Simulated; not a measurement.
**Two states of CoO**

```
CELL_PARAMETERS angstrom
4.41570 2.20785 2.20785
2.20785 4.41570 2.20785
2.20785 2.20785 4.41570
ATOMIC_POSITIONS crystal
Co 0.00000 0.00000 0.00000
Co 0.50000 0.50000 0.50000
O 0.25000 0.25000 0.25000
O 0.75000 0.75000 0.75000
```

Method: PBE, with U_eff = 5.19 eV on Co d (all-electron-ortho-atomic projectors); PAW, plane waves to 420 eV, 7×7×7 Γ-centred mesh, fermi-dirac occupations (width 0.1 eV), atoms fixed.

State A: Co1 up, Co2 down (collinear spin). State B: Co1 up, Co2 up (collinear spin).

Task: Which state is lower, and how do they differ?

Result: State A is lower by 23.8 meV an atom at zero smearing.

```
state  free energy (meV/atom)  largest moment in a small sphere (μB)  net moment (μB/cell)  gap on mesh (eV)  pressure (GPa)  largest force (eV/Å)
    A                     0.0                                   2.63                  0.00              2.08            -8.5                  0.00
    B                    23.8                                   2.67                  6.00              1.16            -7.2                  0.00
```

Origin: a known structure type with other elements, at an estimated volume, so it need not be a known compound. Caveats: gaps of Fe, Co and Ni magnets come out low on these datasets; an odd or shifted mesh can miss the band edges, so this level's true gap may be smaller.

Two timed runs behind this (inputs of 4 atoms) needed 29 s of wall time each, on one thread (processor not recorded). The program was a development build.
